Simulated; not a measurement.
The calculation used an electronic-structure code, DFT PBE, scalar-relativistic, plane waves, PAW. Settings: cutoff 420 eV, Γ-centred meshes spaced at most about 0.3 Å⁻¹, and about 0.25 Å⁻¹ or finer for metals (2π included), Gaussian smearing. No spin polarisation.

All energies are static (0 K, no zero-point motion).

Two forms of Rb2Se3I were relaxed alike.

A.

```
Rb Se I
1.0
     5.43777    0.00000    0.00000
    -2.71889    4.70925    0.00000
     0.00000    0.00000   10.37729
Rb Se I
2 3 1
Direct
  0.33333 0.66667 0.29729
  0.66667 0.33333 0.70271
  0.50000 0.00000 0.00000
  0.00000 0.50000 0.00000
  0.50000 0.50000 0.00000
  0.00000 0.00000 0.50000
```

B.

```
Rb Se I
1.0
     5.73470   -2.33014    0.00000
     5.73470    2.33014    0.00000
    -2.53592    0.00000    9.82737
Rb Se I
2 3 1
Cartesian
  -0.7724 0.0000 6.9097
  10.5081 0.0000 1.6263
  2.2452 0.0000 4.4638
  4.7960 0.0000 4.2112
  7.3935 0.0000 3.5659
  2.6300 0.0000 8.7052
```

Question: Which form is favoured at zero pressure, and by what margin per atom?

Answer: B is lower, by 22 meV/atom. A has space group P-3m1 (No. 164), 44.3 Å³/atom and no gap on its mesh; B has space group Cm (No. 8), 43.8 Å³/atom and no gap. Counting I or Se atoms around Rb (for each partner element, those within 1.25 times its shortest distance or 1.15 times the sum of covalent radii, where it is the nearest in units of that sum or under 1.3), A has Rb 6 and B has Rb 8. B holds Se–Se nets (shortest 2.56 Å); in A the shortest Se–Se distance is 2.72 Å, near bonding range too. Both come from invented guesses. The lowest form computed isn't among them: it has space group C2 (No. 5), 46.0 Å³/atom and lies 35 meV/atom below the best shown.

For metals, differences of a few meV/atom aren't resolved. Spin–orbit coupling, which can matter for I, is left out. In P-3m1, Cm an odd number of electrons in the primitive cell allows no gap without spin; a larger cell or a magnetic state could open one. A magnetic state wasn't ruled out in cells without spin, among them P-3m1, Cm. Cells relaxed within their symmetry can be saddle points. Some types were kept out of the candidates beforehand, so the set may lack a known form.
